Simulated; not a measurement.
## What a trial cell of Mo3Ir relaxes into

The calculation used DFT PBE, scalar-relativistic, plane waves, PAW.

Mo3Ir was placed on the Ni3Sn (D0_19) structure type (P6_3/mmc, No. 194), with Ir in place of Sn, Mo in place of Ni, at a guessed volume.

Input of the last, converged step (default PAW datasets):

```yaml
crystal:
  lattice:
    - [5.68562682, 0.0, 0.0]
    - [-2.84281341, 4.9238972626, 0.0]
    - [0.0, 0.0, 4.4176098743]
  atoms:
    - { symbol: Mo, position: [0.8352351341, 0.6704702682, 0.25] }
    - { symbol: Mo, position: [0.1647648659, 0.8352351341, 0.75] }
    - { symbol: Mo, position: [0.3295297318, 0.1647648659, 0.25] }
    - { symbol: Mo, position: [0.1647648659, 0.3295297318, 0.75] }
    - { symbol: Mo, position: [0.8352351341, 0.1647648659, 0.25] }
    - { symbol: Mo, position: [0.6704702682, 0.8352351341, 0.75] }
    - { symbol: Ir, position: [0.3333333333, 0.6666666667, 0.25] }
    - { symbol: Ir, position: [0.6666666667, 0.3333333333, 0.75] }
basis:
  ecutwfc: 420
kpoints:
  mp_grid: { grid: [12, 12, 8] }
hamiltonian:
  xc: pbe
scf:
  occupations: { method: gaussian, width: 0.1 }
output:
  forces: true
  stress: true
  eigenvalues: true
relax:
  adjacent_minimum: "off"
  f_tol: 0.01
  max_steps: 80
  cell: { stress_tol: 0.05 }
```

Launched as:

```bash
dft run input.yaml --threads 1 --pin off --max-ram 2560MiB --backend cpu --events-out ev --progress --plain --runs-dir out
```

It took 5.6 min on 1 thread of Arm Neoverse V1 (shared host), peak memory 0.81 GiB.

The program printed at the end:

```
SCF converged after 8 iterations
Free energy (F): -53606.459440 eV
Harris-Foulkes:  -53606.459440 eV  (|F-HF|=0.00e0)
Internal energy: -53606.403540 eV  (E = F + TS)
E sigma→0 (E₀):  -53606.431490 eV
Entropy (-TS):   -0.055900 eV (-6.988 meV/atom)
Fermi energy:    21.384208 eV
--- Per-component energies (eV) ---
  E_band       = -554.483988
  E_kinetic    = 3890.937861
  E_local      = -7109.110709  (includes V_loc(G=0)·N_el)
  E_nonlocal   = 1003.889115
  E_hartree    = 2480.952959
  E_xc         = -1636.744963
  E_vxc        = -1974.141442  (∫ρ·V_xc dr)
  E_paw        = -37654.612093  (= ΣΔE_a)
  E_vpaw       = -1327.965093  (= ΣTr[D̂ρ^β])
  E_aug_tail   = 0.000361  (compensation charges beyond the density's cutoff)
  E_ewald      = -14581.716071
  E_smearing   = -0.055900  (= −TS)
  E_closure    = 0.000000  (closes the sum)
  Σ components = -53606.459440   (vs F -53606.459440, Δ=0.00e0)
--- Forces (eV/Å), atoms counted from 1 ---
  atom   1  Mo     0.00000000     0.00030749     0.00000000
  atom   2  Mo    -0.00026630     0.00015375     0.00000000
  atom   3  Mo    -0.00026630    -0.00015375     0.00000000
  atom   4  Mo     0.00000000    -0.00030749     0.00000000
  atom   5  Mo     0.00026630    -0.00015375     0.00000000
  atom   6  Mo     0.00026630     0.00015375     0.00000000
  atom   7  Ir     0.00000000     0.00000000     0.00000000
  atom   8  Ir     0.00000000     0.00000000     0.00000000
  max |Σ_I F_I| component: 3.40e-18 eV/Å
--- Stress (GPa, compression-positive) ---
        0.013307       0.000000       0.000000
        0.000000       0.013307       0.000000
        0.000000       0.000000       0.017842
  P = ⅓ Tr σ = 0.0148 GPa (0.148 kbar)
--- Relaxed structure (5 steps of the walk, 4 accepted, 1 SCFs on fresh bases) ---
  F+E_penalty+E_count = -53606.45944027 eV   max|allowed force component| = 3.075e-4 eV/Å   (the final SCF, on the basis selected at the relaxed cell)
  cell:  # Å, volume = 123.7297 Å³
    - [5.648647, 0.0, 0.0]
    - [-2.824323, 4.891872, 0.0]
    - [0.0, 0.0, 4.477693]
  atoms:
    - { symbol: Mo, position: [0.834607, 0.669214, 0.25] }
    - { symbol: Mo, position: [0.165393, 0.834607, 0.750000] }
    - { symbol: Mo, position: [0.330786, 0.165393, 0.25] }
    - { symbol: Mo, position: [0.165393, 0.330786, 0.750000] }
    - { symbol: Mo, position: [0.834607, 0.165393, 0.25] }
    - { symbol: Mo, position: [0.669214, 0.834607, 0.750000] }
    - { symbol: Ir, position: [0.333333, 0.666667, 0.25] }
    - { symbol: Ir, position: [0.666667, 0.333333, 0.750000] }
```

Total energies depend on the potentials used, so only differences within one code and one set of settings carry meaning.

The result has space group P6_3/mmc (No. 194). Mo has 8 Mo at 2.76–2.85 Å and 4 Ir at 2.78–2.82 Å; around Ir lie 12 Mo at 2.78–2.82 Å.

Against the elements it lies at 0.04 eV/atom. Formation energies are uncorrected and refer to the elements' standard structures at the same level.

The k mesh leaves about 4 meV/atom of noise in metals. Spin–orbit coupling is left out.

Symmetry constrained the relaxation, so the result can be a saddle point.